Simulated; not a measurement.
The elements of this relaxed trial crystal are hidden behind letters.

```
lattice vectors (Å)
   4.0451    0.0000    0.0000
  -2.0225    3.5031    0.0000
   0.0000    0.0000    6.2447
fractional positions
X 0.6667 0.3333 0.7338
X 0.3333 0.6667 0.2662
Z 0.6667 0.3333 0.3396
Z 0.3333 0.6667 0.6604
```

Method: DFT PBE, scalar-relativistic, plane waves, PAW. The final run on the 4-atom cell used 420 eV, a Γ-centred 12×12×6 mesh, 0.10 eV smearing and no spin polarisation.

- Space group: P-3m1 (No. 164)
- Conventional cell: a = 4.045 Å, c = 6.245 Å
- Volume per atom: 22.12 Å³
- Density: 5.25 g/cm³
- Formation energy: −0.38 eV/atom
- Gap on the 12×12×6 mesh of the 4-atom cell: 0 eV (a metal)

Energies are uncorrected and count from the elements' standard states at the same level.

Question: X is a lanthanide and Z is an s-block element of period 1. Which elements are they?

Answer: X = La, Z = H, so the formula is LaH. Density times volume gives a mean mass of 5.25 × 22.12/1.6605 = 69.9 u per atom, and this set has 70.0 u. Among the elements that the hints allow, only these give it. La has 4 H at 2.38–2.46 Å; H is surrounded by 4 La at 2.38–2.46 Å.

A later test with randomly moved atoms came back to the same energy, though modes that don't fit the test's cell weren't probed. Another cell of the same search, in Fm-3m, lies 45 meV/atom lower, so this cell isn't the stable form at this level.

Time and hardware: 3 of the runs behind this (PBE cell relaxation; inputs of 2 to 4 atoms) took 13 to 54 s of wall time each, on one thread of Arm Neoverse V1. Launch command: `dft run input.yaml --threads 1 --pin off --max-ram 2560MiB --backend cpu --events-out ev --progress --plain --runs-dir out`. The hosts were shared, and the program was a development build.
